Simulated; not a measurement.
A crystal relaxed with r2SCAN has space group R-3m:H (No. 166) and a = 4.383 Å, c = 22.061 Å.

```tsv
atom	site	x	y	z
F	3a	0.0000	0.0000	0.0000
Xx	3b	0.6667	0.3333	0.8333
Rb	6c	0.3333	0.6667	0.9337
```

The r2SCAN gap is direct at Γ: 4.71 eV. PBE gives a direct gap of 4.12 eV at Γ. Meshes: r2SCAN 8×8×8, PBE 8×8×8. r2SCAN's ε∞ is 2.3 along all three axes, to this precision.

**Question.** Which element is Xx?
A. H
B. Cl
C. Br
D. I

**Answer.** C. Xx is Br: Rb2BrF as one 4-atom ordering (R-3m) on the rocksalt lattice. Around F lie 6 Rb at 2.92 Å; around Br lie 6 Rb at 3.36 Å; around Rb lie 3 F at 2.92 Å and 3 Br at 3.36 Å.

All values are calculated for a non-magnetic cell, which may be hypothetical.

The runs are scalar-relativistic, without spin-orbit coupling.

Time and hardware: 5 timed runs behind this (inputs of 4 atoms) took 9.4 s to 4.6 min of wall time each (median 24 s), on 2 threads (processor not recorded). The program was a development build.
